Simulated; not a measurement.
The cell is SrHfN2 as one 8-atom ordering (Pmmn) on the rocksalt lattice; cell and atoms were relaxed with r2SCAN. Space group Pmmn (No. 59), orthorhombic; conventional cell a = 3.309 Å, b = 4.801 Å, c = 7.230 Å, 14.36 Å³ an atom. Around Sr lie 6 N at 2.45–2.81 Å; around N lie 2 Hf at 2.17 Å and 4 Sr at 2.45–2.81 Å; around Hf lie 6 N at 2.17–2.40 Å; around N lie 4 Hf at 2.26–2.40 Å and 2 Sr at 2.61 Å.

The questions ask for values computed with an electronic-structure code on this geometry. (Calculated; non-magnetic; the phase may be known or hypothetical.)

Given (8×6×4 mesh): The r2SCAN gap is indirect, 1.03 eV (Γ to Γ–X (0.85 of the way from Γ)), below the direct gap of 1.17 eV at Γ.

**Question.** What does PBE+SOC give for the gap (8×6×4 mesh)?

**Answer.** The PBE+SOC gap is indirect, 0.70 eV (Γ to Γ–X (0.85 of the way from Γ)), below the direct gap of 0.84 eV at Γ. The gap differs by -0.33 eV from r2SCAN's.

**Question.** Estimate the gap with HSE06 on 4×4×2.

**Answer.** With HSE06 the valence top lies at Γ and the conduction bottom at Γ–X (0.85 of the way from Γ), 1.61 eV higher; the smallest vertical gap, at Γ, is 1.76 eV. The gap differs by +0.58 eV from r2SCAN's.

**Question.** What does PBE0 give for the gap (4×4×2 mesh)?

**Answer.** The PBE0 gap is indirect, 2.26 eV (Z to Γ–X (0.85 of the way from Γ)), below the direct gap of 2.45 eV at Γ. The gap differs by +1.23 eV from r2SCAN's.

**Question.** What are ε∞ and the Born charges with r2SCAN?

**Answer.** ε∞: 9.15, 8.44 and 6.82 along x, y and z. Born charges, averaged over directions: Sr +2.77, N -4.02 to -3.87, Hf +5.11 e.

**Question.** What do these levels agree on?

**Answer.** Among these functionals the gap stays indirect.

Only the levels marked +SOC include spin-orbit coupling.

Where an edge lies off the special points, it is a point of the mesh or the k point where a search put PBE's edge or least direct gap, reused for the other functionals, whose own edges may lie a little apart.

The meshes of the hybrids are coarse, so their gaps aren't converged to the digits shown.

PBE's own run along the path (0.72 eV) came before the search for the edges and missed one, so it isn't listed.

Timing: 8 timed runs behind this (inputs of 8 atoms) needed 12 s to 6.1 min of wall time each (median 57 s), on 2 threads of AMD EPYC 7R13 (Zen 3), plus one NVIDIA H100 GPU for 3 of the runs. Among them: PBE band structure, 18 s on 2 threads; r2SCAN single point, 25 s on 2 threads; HSE06 single point, 40 s on one NVIDIA H100 GPU, with 2 threads; PBE0 single point, 74 s on one NVIDIA H100 GPU, with 2 threads; PBE relaxation, 86 s on 2 threads; r2SCAN relaxation, 2.1 min on 2 threads. This isn't a like-for-like benchmark. The hosts were shared, and the program was a development build.
